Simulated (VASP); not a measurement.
# CaO in VASP: relaxation of the atoms with LDA

Aim: the relaxation of the atoms of CaO with LDA.

Everything below comes from runs of VASP 6.6.1. Logs are shortened: lines on timing, memory, paths and dates and some standing lists are left out, and cuts for length are marked.

## 1. The structure

The cell holds a slab with vacuum, 8 atoms: a = 3.336 Å, b = 3.336 Å, c = 26.190 Å, α = 90.00°, β = 90.00°, γ = 90.00°.

The cell was built by a generator and needn't be a form met in nature.

## 2. Relaxation of the atoms, LDA

INCAR reads:

```
ALGO     = Normal         # electronic algorithm
DIPOL    = 0.5 0.5 0.500
EDIFF    = 1E-6           # SCF threshold, eV
EDIFFG   = -0.02          # ionic threshold
ENCUT    = 520            # plane-wave cutoff, eV
IBRION   = 2              # ionic algorithm
IDIPOL   = 3            
ISIF     = 2              # what is computed and relaxed
ISMEAR   = 0              # smearing method
KPAR     = 2            
LASPH    = True           # aspherical terms in the spheres
LCHARG   = False          # write CHGCAR
LDIPOL   = True         
LREAL    = False          # projectors in reciprocal space
LWAVE    = False          # write WAVECAR
NELM     = 120            # most SCF steps
NSW      = 90             # ionic steps
PREC     = Accurate       # precision mode
SIGMA    = 0.05           # smearing width, eV
```

KPOINTS reads:

```
k-points
0
Gamma
  10 10 1
```

POSCAR reads:

```
CaO
1.0
    3.3359035100      0.0000000000      0.0000000000
    0.0000000000      3.3359035100      0.0000000000
    0.0000000000      0.0000000000     26.1895170200
Ca O
4 4
Direct
    0.0000000000      0.0000000000      0.3648978500
    0.5000000000      0.5000000000      0.4549659500
    0.0000000000      0.0000000000      0.5450340500
    0.5000000000      0.5000000000      0.6351021500
    0.5000000000      0.5000000000      0.3648978500
    0.0000000000      0.0000000000      0.4549659500
    0.5000000000      0.5000000000      0.5450340500
    0.0000000000      0.0000000000      0.6351021500
```

Potentials or basis: VASP PAW LDA potentials, release 64 (Ca_sv, O).

Started as:

```console
$ cat potpaw_LDA.64/Ca_sv/POTCAR potpaw_LDA.64/O/POTCAR > POTCAR
$ mpirun -np 2 vasp_std > vasp.out
```

OUTCAR:

```text
EDIFF = 1E-6
   EDIFFG = -0.02
   ENCUT = 520
   IBRION = 2
   ISIF = 2
   ISMEAR = 0
   LASPH = True
   LREAL = False
   NELM = 120
   NSW = 90
   PREC = Accurate

 ion  position               nearest neighbor table
   1  0.000  0.000  0.365-   5 2.36   5 2.36   5 2.36   5 2.36   6 2.36
   2  0.500  0.500  0.455-   6 2.36   6 2.36   6 2.36   6 2.36   7 2.36   5 2.36
   3  0.000  0.000  0.545-   7 2.36   7 2.36   7 2.36   7 2.36   6 2.36   8 2.36
   4  0.500  0.500  0.635-   8 2.36   8 2.36   8 2.36   8 2.36   7 2.36
   5  0.500  0.500  0.365-   1 2.36   1 2.36   1 2.36   1 2.36   2 2.36
   6  0.000  0.000  0.455-   2 2.36   2 2.36   2 2.36   2 2.36   3 2.36   1 2.36
   7  0.500  0.500  0.545-   3 2.36   3 2.36   3 2.36   3 2.36   2 2.36   4 2.36
   8  0.000  0.000  0.635-   4 2.36   4 2.36   4 2.36   4 2.36   3 2.36

  LATTYP: Found a simple tetragonal cell.
 ALAT       =     3.3359035100
 C/A-ratio  =     7.8508017218

  Lattice vectors:

 A1 = (   3.3359035100,   0.0000000000,   0.0000000000)
 A2 = (   0.0000000000,   3.3359035100,   0.0000000000)
 A3 = (   0.0000000000,   0.0000000000,  26.1895170200)

Analysis of symmetry for initial positions (statically):
=====================================================================
 Subroutine PRICEL returns:
 Original cell was already a primitive cell.

 Routine SETGRP: Setting up the symmetry group for a
 simple tetragonal supercell.

 Subroutine GETGRP returns: Found 16 space group operations
 (whereof  8 operations were pure point group operations)
 out of a pool of 16 trial point group operations.

The static configuration has the point symmetry C_4v.
 The point group associated with its full space group is D_4h.

Analysis of symmetry for dynamics (positions and initial velocities):
=====================================================================
 Subroutine PRICEL returns:
 Original cell was already a primitive cell.

 Routine SETGRP: Setting up the symmetry group for a
 simple tetragonal supercell.

 Subroutine GETGRP returns: Found 16 space group operations
 (whereof  8 operations were pure point group operations)
 out of a pool of 16 trial point group operations.

The dynamic configuration has the point symmetry C_4v.
 The point group associated with its full space group is D_4h.

 Subroutine INISYM returns: Found 16 space group operations
 (whereof  8 operations are pure point group operations),
 and found     1 'primitive' translations

----------------------------------------------------------------------------------------
[... 125 lines left out ...]
   LORBIT       =      0    0 simple, 1 ext, 2 COOP (PROOUT), +10 PAW based schemes
   GGA     = CA    functional components
   LHFCALC =     F    Hartree Fock is set to
   AEXX    =    0.0000 exact exchange contribution
   IVDW    =     0    specifies the selected vdW correction
   LEPSILON=     F    determine dielectric tensor
   LRPA    =     F    only Hartree local field effects (RPA)
 conjugate gradient relaxation of ions
 non-spin polarized calculation
 Gauss-broadening in eV      SIGMA  =   0.05
  energy-cutoff  :      520.00
  volume of cell :      291.44
 maximum number of plane-waves:      7944
 NGX is ok and might be reduce to    28
   NGX = 13   NGY = 13   NGZ = 97

--------------------------------------- Ionic step        1  -------------------------------------------

 number of electron      64.0000007 magnetization

 Free energy of the ion-electron system (eV)
  ---------------------------------------------------
  ext. energy  EPLUGINS =         0.00000000
  ---------------------------------------------------
  free energy    TOTEN  =       -55.69191820 eV

  energy without entropy =      -55.69191820  energy(sigma->0) =      -55.69191820

------------------------ aborting loop because EDIFF is reached ----------------------------------------

  FORCE on cell =-STRESS in cart. coord.  units (eV):
  Direction    XX          YY          ZZ          XY          YZ          ZX
  --------------------------------------------------------------------------------------
  -------------------------------------------------------------------------------------
  Total       -3.1479538     -3.1479538     -1.3217845      0.0000000      0.0000000      0.0000000
  in kB      -17.3055132    -17.3055132     -7.2663578      0.0000000      0.0000000      0.0000000
  external PRESSURE =     -13.9591280 kB  Pullay stress =       0.0000000 kB
[... 317 lines left out ...]
  FREE ENERGIE OF THE ION-ELECTRON SYSTEM (eV)
  ---------------------------------------------------
  free  energy   TOTEN  =       -55.7104696461 eV

  energy  without entropy=      -55.7104696461  energy(sigma->0) =      -55.71046965

 dipolmoment           0.000000      0.000000      0.000000 electrons x Angstroem

--------------------------------------- Ionic step        9  -------------------------------------------

 number of electron      64.0000008 magnetization

 dipolmoment           0.000000      0.000000     -0.000000 electrons x Angstroem

 Free energy of the ion-electron system (eV)
  ---------------------------------------------------
  ext. energy  EPLUGINS =         0.00000000
  ---------------------------------------------------
  free energy    TOTEN  =       -55.71075189 eV

  energy without entropy =      -55.71075189  energy(sigma->0) =      -55.71075189

 E-fermi :  -1.5824     XC(G=0):  -4.6121

 val. band max:       -1.8891831116   @ k =   0.0000   0.0000   0.0000
 cond. band min:       1.1674499737   @ k =   0.0000   0.0000   0.0000
 fundamental gap:      3.0566330853
 Fermi energy:        -1.5823741543

 k-point     1 :       0.0000    0.0000    0.0000
  band No.  band energies     occupation
      1     -39.1887      2.00000
      2     -39.1877      2.00000
      3     -38.7440      2.00000
      4     -38.6520      2.00000
      5     -20.8987      2.00000
      6     -20.8545      2.00000
[... 850 lines left out ...]
     37       4.6697      0.00000
     38       4.6697      0.00000

------------------------ aborting loop because EDIFF is reached ----------------------------------------

 vacuum level on the upper side and lower side of the slab       (xc-potential included)        -0.007        -0.007

  FORCE on cell =-STRESS in cart. coord.  units (eV):
  Direction    XX          YY          ZZ          XY          YZ          ZX
  --------------------------------------------------------------------------------------
  -------------------------------------------------------------------------------------
  Total       -2.8211688     -2.8211688     -0.1052763      0.0000000      0.0000000     -0.0000000
  in kB      -15.5090501    -15.5090501     -0.5787444      0.0000000      0.0000000     -0.0000000
  external PRESSURE =     -10.5322816 kB  Pullay stress =       0.0000000 kB
[... 23 lines left out ...]
  FREE ENERGIE OF THE ION-ELECTRON SYSTEM (eV)
  ---------------------------------------------------
  free  energy   TOTEN  =       -55.7107518939 eV

  energy  without entropy=      -55.7107518939  energy(sigma->0) =      -55.71075189

 reached required accuracy - stopping structural energy minimisation

 vacuum level on the upper side and lower side of the slab         2.457         2.457
```

CONTCAR:

```text
CaO
   1.00000000000000
     3.3359035100000001    0.0000000000000000    0.0000000000000000
     0.0000000000000000    3.3359035100000001    0.0000000000000000
     0.0000000000000000    0.0000000000000000   26.1895170200000003
  Ca              O
     4     4
Direct
     1.0000000000000000    0.0000000000000000    0.3658346902697631
     0.5000000000000000    0.5000000000000000    0.4549622524250641
     0.0000000000000000    0.0000000000000000    0.5450377475749359
     0.5000000000000000    0.5000000000000000    0.6341653097302370
     0.5000000000000000    0.5000000000000000    0.3669756982861457
     0.0000000000000000    0.0000000000000000    0.4543637483879861
     0.5000000000000000    0.5000000000000000    0.5456362516120140
     0.0000000000000000    0.0000000000000000    0.6330243017138543

  0.00000000E+00  0.00000000E+00  0.00000000E+00
  0.00000000E+00  0.00000000E+00  0.00000000E+00
  0.00000000E+00  0.00000000E+00  0.00000000E+00
  0.00000000E+00  0.00000000E+00  0.00000000E+00
  0.00000000E+00  0.00000000E+00  0.00000000E+00
  0.00000000E+00  0.00000000E+00  0.00000000E+00
  0.00000000E+00  0.00000000E+00  0.00000000E+00
  0.00000000E+00  0.00000000E+00  0.00000000E+00
```

Wall time 10 min (2 MPI ranks of Intel Xeon 6975P-C (Granite Rapids), shared host); peak memory 0.43 GiB.

What came out:

- Free energy: -55.7108 eV
- Energy gained by relaxing: 2.4 meV/atom
- Ionic steps: 9
- Largest force after relaxing: 0.019 eV/Å
- Band gap on the k mesh: 3.06 eV, direct

Forces in eV/Å, atoms in the order of the input:
```
Ca   0.000  0.000  0.019
Ca   0.000  0.000  0.004
Ca   0.000  0.000 -0.004
Ca   0.000  0.000 -0.019
O    0.000  0.000 -0.011
O    0.000  0.000 -0.019
O    0.000  0.000  0.019
O    0.000  0.000  0.011
```

Step by step:
```csv
step,energy change (eV),largest force (eV/Å),pressure (GPa)
1,0.0000,0.2861,-1.40
2,-0.0100,0.1617,-1.36
3,-0.0147,0.1310,-1.29
4,-0.0169,0.0514,-1.23
5,-0.0169,0.0595,-1.22
6,-0.0176,0.0472,-1.19
7,-0.0185,0.0369,-1.09
8,-0.0186,0.0384,-1.07
9,-0.0188,0.0191,-1.05
```

Final structure:
```yaml
crystal:
  lattice:
    - [3.33590, 0.00000, 0.00000]
    - [0.00000, 3.33590, 0.00000]
    - [0.00000, 0.00000, 26.18952]
  atoms:
    - { symbol: Ca, position: [0.00000, 0.00000, 0.36583] }
    - { symbol: Ca, position: [0.50000, 0.50000, 0.45496] }
    - { symbol: Ca, position: [0.00000, 0.00000, 0.54504] }
    - { symbol: Ca, position: [0.50000, 0.50000, 0.63417] }
    - { symbol: O, position: [0.50000, 0.50000, 0.36698] }
    - { symbol: O, position: [0.00000, 0.00000, 0.45436] }
    - { symbol: O, position: [0.50000, 0.50000, 0.54564] }
    - { symbol: O, position: [0.00000, 0.00000, 0.63302] }
```

Levels at points of the mesh, in eV from the valence-band top:
```tsv
k point	band 28	band 29	band 30	band 31	band 32	band 33	band 34	band 35	band 36	band 37
(0.00, 0.00, 0.00)	-0.40	-0.06	-0.06	0.00	0.00	3.06	3.22	3.49	4.04	4.51
(0.50, 0.00, 0.00)	-1.32	-1.14	-1.14	-0.90	-0.90	5.50	5.50	6.08	6.08	6.82
(0.50, 0.50, 0.00)	-0.75	-0.50	-0.50	-0.38	-0.38	3.81	3.81	5.00	5.00	6.56
```
